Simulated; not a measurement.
Two states of KGdS₂

```
CELL_PARAMETERS angstrom
4.03468 0.00000 0.00000
0.01160 -7.60843 0.00000
0.00000 0.00000 13.99720
ATOMIC_POSITIONS crystal
S 0.59996 0.16843 0.17109
S 0.07365 0.01521 0.40484
S 0.07276 0.60698 0.16740
S 0.57836 0.47560 0.38171
Gd 0.66117 0.43871 0.05036
Gd 0.13724 0.31179 0.30097
K 0.12176 0.96969 0.04324
K 0.58052 0.82465 0.26779
```

Level: r2SCAN; 500 eV; 5×3×1 (shifted by 0.5, 0, 0 steps) mesh; fermi-dirac occupations (width 0.1 eV); the program, fixed geometry.

State A: S2 down, Gd5 up, Gd6 up (collinear spin). State B: S2 up, Gd5 up, Gd6 down (collinear spin).

Compare the two self-consistent states.

They are level within 1 meV an atom.

```csv
state,free energy (meV/atom),largest moment in a small sphere (μB),net moment (μB/cell),gap on mesh (eV),pressure (GPa),largest force (eV/Å)
A,0.0,7.11,13.96,0.20,0.2,2.30
B,0.9,7.09,2.01,0.22,0.2,2.31
```

Origin: a slab in vacuum, so it need not be a known compound. Caveats: the exchange-correlation potential is rough where the density is thin; semilocal functionals often miss the gap of such magnets; the k mesh is coarse if the cell is a metal; atoms or cell far from equilibrium; the gap is not wide against the smearing; stress is the mean over slab and vacuum; f shells without a U or exact exchange are poorly placed.

Of two timed runs behind this (inputs of 8 atoms), the shorter took 60 s of wall time and the longer 73 s, on 2 threads (processor not recorded). Launch command: `dft run input.yaml --threads 2 --pin off --max-ram 5120MiB --backend cpu --events-out ev --progress --plain --runs-dir out`. The program was a development build.
